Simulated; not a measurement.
AlGaAs2: rattling a relaxed structure

The cell was found from a structure generator's guess, not taken from experiment.

The calculation used DFT PBE, scalar-relativistic, plane waves, PAW. Cutoff 420 eV; k points 18×18×6 on the computed 4-atom cell (Γ-centred); Gaussian smearing, width 0.10 eV; no spin polarisation.

The cell below (4 atoms, space group P6/mmm (No. 191)) is relaxed within its symmetry.

```xyz
4
Lattice="2.8540 0.0000 0.0000 -1.4270 2.4717 0.0000 0.0000 0.0000 10.7468" Properties=species:S:1:pos:R:3 pbc="T T T"
Al    0.0000    0.0000    5.3734
Ga    0.0000    0.0000    0.0000
As    0.0000    0.0000    8.0346
As    0.0000    0.0000    2.7122
```

For the test a repeat of it with 8 atoms (edges 2.85, 4.94, 10.75 Å) was strained at random (σ = 1.5 % a component), the atoms were moved at random (σ = 0.10 Å), and all was relaxed again on a coarse 8×4×2 mesh (in the run’s order of axes) with 0.20 eV smearing, with no symmetry imposed.

Q: What happens?

A: It doesn't return. The energy falls by 56 meV/atom on that mesh, the volume changes by 1.3 %, and the end has space group Pmma (No. 51) at a loose tolerance. Relaxed again on an 8×4×14 mesh with 0.10 eV smearing, the new structure lies 37 meV/atom below the first (mesh in the axes of the run's cell; the cell below is made exact in the group named). Space group Pmma (No. 51), orthorhombic, a = 5.205 Å, b = 10.668 Å, c = 2.773 Å. Around Al lie 2 As at 2.66 Å, 2 Al at 2.77 Å and 4 Al at 2.94–2.95 Å; around Ga lie 2 As at 2.74 Å, 2 Ga at 2.77 Å and 4 Ga at 2.94–2.96 Å; around As lie 4 As at 2.65–2.77 Å, 1 Al at 2.66 Å and 1 Ga at 2.74 Å.

```cif
data_structure
_symmetry_space_group_name_H-M 'Pmma'
_symmetry_Int_Tables_number 51
_cell_length_a 5.2053
_cell_length_b 10.6682
_cell_length_c 2.7731
_cell_angle_alpha 90.000
_cell_angle_beta 90.000
_cell_angle_gamma 90.000
_cell_volume 153.99
loop_
_atom_site_label
_atom_site_type_symbol
_atom_site_symmetry_multiplicity
_atom_site_Wyckoff_symbol
_atom_site_fract_x
_atom_site_fract_y
_atom_site_fract_z
_atom_site_occupancy
Al1 Al 2 e 0.25000 0.00000 0.24774 1
Ga1 Ga 2 f 0.25000 0.50000 0.24690 1
As1 As 4 k 0.75000 0.75353 0.90888 1
```

Wall time of the runs, where recorded: PBE single point (8 atoms), 7.3 s; PBE cell relaxation (3 runs, 4 to 8 atoms), 40 s to 2.3 min each. They ran on one thread of Intel Xeon Platinum 8559C (Emerald Rapids). Launch command: `dft run input.yaml --threads 1 --pin off --max-ram 2560MiB --backend cpu --events-out ev --progress --plain --runs-dir out`. This isn't a like-for-like benchmark. The hosts were shared, and the program was a development build.
